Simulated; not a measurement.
Phases of AgF at 9.3 GPa

Structure types of AgF are relaxed in primitive cells with their symmetry kept at 9.3 GPa, on PAW files; LAPW relaxes the small cells further and takes the PAW cell for the others (marked *). The enthalpy is E + pV at zero temperature, without zero-point motion. Only the types listed were tried, and differences under about 5 meV/atom are mesh noise. Not among the end structures: rocksalt, which may lie lower.

Level of theory: DFT with r²SCAN, scalar-relativistic, in the program; Fermi–Dirac smearing of 0.05 eV, no spin polarisation. LAPW: all electrons, basis error target 0.5 meV/atom; PAW: frozen-core files, cutoff 500 eV.

k meshes: CsCl 13×13×13, zincblende 14×14×14, wurtzite 11×11×6, NiAs 10×10×6.

The PAW files were made under PBE.

Question: Which type is lowest in enthalpy, and by how much?

Answer: CsCl, 60 meV/atom below distorted NiAs. The whole table:

```csv
start type,ends as,"a, b, c (Å)",V (Å³/atom),"H − H(lowest), LAPW (meV/atom)","same, PAW"
CsCl,"CsCl, Pm-3m","2.897, 2.897, 2.897",12.16,0.0,0.0
zincblende,"zincblende, F-43m","5.115, 5.115, 5.115",16.73,440.3,441.3
wurtzite*,"distorted wurtzite, P6_3mc","2.879, 2.879, 7.468",13.40,155.2,155.6
NiAs*,"distorted NiAs, P6_3/mmc","2.929, 2.929, 6.848",12.72,59.5,59.8
```

Question: Split the lead of CsCl over distorted NiAs into energy and pV.

Answer: For distorted NiAs less CsCl: ΔE = +27.0 meV/atom, and p·ΔV = 9.3 GPa × +0.5608 Å³ × 6.242 meV/(GPa·Å³) = +32.6 meV/atom, together 59.6 meV/atom. CsCl wins on both counts.

Time and hardware: 8 timed runs behind this (inputs of 2 to 4 atoms) took 16 s to 4.8 min of wall time each (median 49 s), on 2 threads of Arm Neoverse V1. Launch command: `dft run input.yaml --threads 2 --pin off --max-ram 5120MiB --backend cpu --events-out ev --progress --plain --runs-dir out`. The hosts were shared with other jobs. The program was a development build.
